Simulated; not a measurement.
# CsAsH2O4: a short molecular-dynamics run, part 2 of 2

What does CsAsH2O4 do over 30 steps of 0.5 fs under a Langevin thermostat at 300 K? The cell is a distorted structure of 16 atoms, taken as it stands, without a relaxation.

DFT PBE, plane waves, PAW, scalar-relativistic, no spin polarisation. Earlier steps stand in the parts before.

## (4) Snapshots as a file

Extended XYZ, with forces in eV/Å:

```xyz
16
Lattice="-0.011 5.596 4.023 -0.023 -5.630 4.071 6.004 0.023 -4.072" Properties=species:S:1:pos:R:3:forces:R:3 pbc="T T T" time_fs=2.5 T=341 dE=-0.1348
As    0.000   -0.058    7.977   -0.091    1.914    5.902
As    3.023    2.830    1.983    0.378   -0.270    4.148
Cs    0.223   -0.030    3.850   -0.276   -0.019   -0.096
Cs    2.983   -2.776    1.807    0.101   -0.031    0.033
H     5.514   -3.476   -1.050    0.368   -0.686    0.038
H     0.520    3.396    2.992    0.623    0.392   -0.235
H     3.549   -0.740    5.001    0.099    0.225    0.287
H     2.490    0.896    0.994    0.990   -0.384   -0.444
O     1.403   -0.356    1.034   -1.264    1.269   -1.975
O     4.561   -5.201    0.953    1.462   -1.377   -1.874
O     1.449    2.555    2.935    2.582   -0.248   -1.375
O     4.463   -2.435   -0.953   -1.797   -1.113   -1.823
O     0.354   -4.267    2.963   -0.887    0.954   -0.287
O     5.659   -1.405    3.060   -0.693   -1.842   -1.646
O     2.685   -1.427    5.141    0.380    1.607   -1.258
O     3.419    1.479    0.927   -1.976   -0.393    0.606
16
Lattice="-0.011 5.596 4.023 -0.023 -5.630 4.071 6.004 0.023 -4.072" Properties=species:S:1:pos:R:3:forces:R:3 pbc="T T T" time_fs=5.0 T=494 dE=-0.5200
As   -0.005   -0.050    7.979   -0.271    1.473    5.348
As    3.025    2.821    1.988    0.312    0.501    3.850
Cs    0.223   -0.033    3.850   -0.265   -0.017   -0.086
Cs    2.983   -2.779    1.807    0.109   -0.014    0.029
H     5.583   -3.446   -1.046   -0.011   -0.850    0.080
H     0.562    3.426    2.978    0.405    0.259   -0.241
H     3.592   -0.742    5.033   -0.129    0.237    0.110
H     2.536    0.876    1.039    0.456   -0.469   -0.589
O     1.383   -0.342    1.018   -1.123    0.994   -1.747
O     4.567   -5.211    0.943    1.291   -1.300   -1.665
O     1.467    2.567    2.942    2.285   -0.190   -1.307
O     4.445   -2.443   -0.962   -1.739   -0.834   -1.652
O     0.351   -4.245    2.975   -0.365    0.764   -0.375
O     5.650   -1.395    3.030   -0.245   -1.396   -1.343
O     2.693   -1.417    5.138    0.667    1.121   -0.927
O     3.412    1.467    0.942   -1.377   -0.278    0.515
16
Lattice="-0.011 5.596 4.023 -0.023 -5.630 4.071 6.004 0.023 -4.072" Properties=species:S:1:pos:R:3:forces:R:3 pbc="T T T" time_fs=7.5 T=700 dE=-0.9358
As   -0.011   -0.041    7.985   -0.492    0.583    4.277
As    3.028    2.814    1.997    0.135    1.189    3.206
Cs    0.223   -0.035    3.851   -0.250   -0.021   -0.073
Cs    2.984   -2.781    1.809    0.125    0.011    0.038
H     5.646   -3.459   -1.033   -0.773   -0.188    0.110
H     0.634    3.466    2.953    0.077   -0.039   -0.206
H     3.628   -0.719    5.086   -0.300    0.088   -0.202
H     2.606    0.835    1.046   -0.603   -0.761   -0.418
O     1.360   -0.328    0.994   -0.848    0.697   -1.439
O     4.581   -5.224    0.926    0.921   -1.043   -1.247
O     1.488    2.576    2.944    1.848   -0.022   -1.180
O     4.420   -2.454   -0.977   -1.601   -0.577   -1.352
O     0.346   -4.221    2.986    0.636   -0.163   -0.404
O     5.639   -1.392    2.996    0.356   -0.617   -0.847
O     2.703   -1.405    5.131    0.908    0.619   -0.492
O     3.399    1.453    0.957   -0.138    0.244    0.228
16
Lattice="-0.011 5.596 4.023 -0.023 -5.630 4.071 6.004 0.023 -4.072" Properties=species:S:1:pos:R:3:forces:R:3 pbc="T T T" time_fs=10.0 T=797 dE=-1.1949
As   -0.017   -0.032    7.995   -0.821   -0.202    2.650
As    3.031    2.808    2.010   -0.190    1.407    2.061
Cs    0.224   -0.038    3.853   -0.237   -0.015   -0.046
Cs    2.985   -2.783    1.811    0.135    0.024    0.075
H     5.653   -3.483   -1.009   -1.413    0.631    0.082
H     0.710    3.506    2.914   -0.283   -0.347   -0.090
H     3.644   -0.698    5.139   -0.437   -0.159   -0.538
H     2.651    0.766    1.026   -1.003   -0.561   -0.208
O     1.330   -0.314    0.964   -0.125    0.395   -0.841
O     4.597   -5.241    0.903    0.427   -0.623   -0.684
O     1.515    2.585    2.940    1.253    0.211   -0.967
O     4.393   -2.465   -0.997   -1.055   -0.372   -0.813
O     0.344   -4.198    2.994    1.374   -1.072   -0.313
O     5.629   -1.388    2.959    0.935    0.072   -0.364
O     2.715   -1.392    5.123    1.036    0.199   -0.045
O     3.383    1.441    0.970    0.403    0.413    0.042
16
Lattice="-0.011 5.596 4.023 -0.023 -5.630 4.071 6.004 0.023 -4.072" Properties=species:S:1:pos:R:3:forces:R:3 pbc="T T T" time_fs=12.5 T=818 dE=-1.3209
As   -0.023   -0.021    8.007   -1.233   -0.586    0.455
As    3.033    2.805    2.024   -0.757    1.039    0.419
Cs    0.225   -0.040    3.855   -0.229    0.005    0.002
Cs    2.987   -2.783    1.812    0.131    0.015    0.142
H     5.588   -3.464   -0.979   -0.153   -0.414   -0.202
H     0.763    3.530    2.871   -0.606   -0.461    0.069
H     3.631   -0.689    5.160   -0.433   -0.415   -0.629
H     2.649    0.674    0.994   -0.335    0.716   -0.053
O     1.301   -0.298    0.931    1.141    0.030    0.132
O     4.614   -5.259    0.880   -0.216   -0.140   -0.066
O     1.545    2.594    2.931    0.581    0.379   -0.665
O     4.363   -2.474   -1.019    0.130   -0.156    0.088
O     0.346   -4.179    3.002   -0.001   -0.033    0.037
O     5.624   -1.384    2.922    1.367    0.525    0.059
O     2.731   -1.381    5.120    0.881   -0.083    0.196
O     3.368    1.427    0.983   -0.265   -0.422    0.016
16
Lattice="-0.011 5.596 4.023 -0.023 -5.630 4.071 6.004 0.023 -4.072" Properties=species:S:1:pos:R:3:forces:R:3 pbc="T T T" time_fs=15.0 T=744 dE=-1.1196
As   -0.031   -0.011    8.019   -1.603   -0.763   -1.837
As    3.035    2.802    2.038   -1.453    0.582   -1.434
Cs    0.226   -0.040    3.857   -0.226    0.015    0.042
Cs    2.990   -2.784    1.814    0.126    0.010    0.196
H     5.516   -3.468   -0.960    0.808   -0.855   -0.437
H     0.784    3.534    2.834   -0.830   -0.329    0.188
H     3.599   -0.696    5.147   -0.153   -0.460   -0.474
H     2.623    0.612    0.956   -0.001    1.523    0.156
O     1.275   -0.281    0.897    2.636   -0.377    1.248
O     4.628   -5.280    0.859   -0.928    0.355    0.519
O     1.577    2.605    2.923   -0.262    0.363   -0.246
O     4.334   -2.481   -1.041    1.680    0.084    1.215
O     0.352   -4.161    3.012   -1.083    0.488    0.313
O     5.624   -1.379    2.883    1.623    0.744    0.389
O     2.750   -1.372    5.118    0.287   -0.495    0.215
O     3.352    1.413    0.996   -0.621   -0.886   -0.053
```

## (5) Results

What follows sums up all 2 parts.

| quantity | value |
| --- | --- |
| length | 30 steps of 0.5 fs |
| temperature, first and last step | 281 and 744 K |
| temperature, second half | mean 783 K, from 700 to 832 K |
| potential energy, second half | -74 meV/atom from the start |
| mean square displacement, second half | H 0.054, O 0.014, As 0.003, Cs 0.000 Å² |

What this shows: Against a set 300 K the second half averages 783 K with a spread of 38 K (in equilibrium 16 atoms would scatter by about 61 K, over a far longer run); the potential energy of that half lies 74 meV/atom under the start, so the atoms have moved to lower-lying arrangements, and the energy set free heats the cell. No atom gets farther than 0.35 Å from its start, with the drift of the whole removed, against a typical distance of 1.7 Å between sites at the start. 15 fs on 16 atoms is far too short and small for converged averages. The nuclei move classically, without zero-point motion, which matters most for hydrogen.

Time and hardware: the run behind this (16 atoms in its input) took 4.6 min of wall time on 2 threads of Arm Neoverse V1, with a peak memory of 0.74 GiB. Command: `dft run input.yaml --threads 2 --pin off --max-ram 2560MiB --backend cpu --events-out ev --progress --plain --runs-dir out`. The host was shared, so the time is rough. The program was a development build.
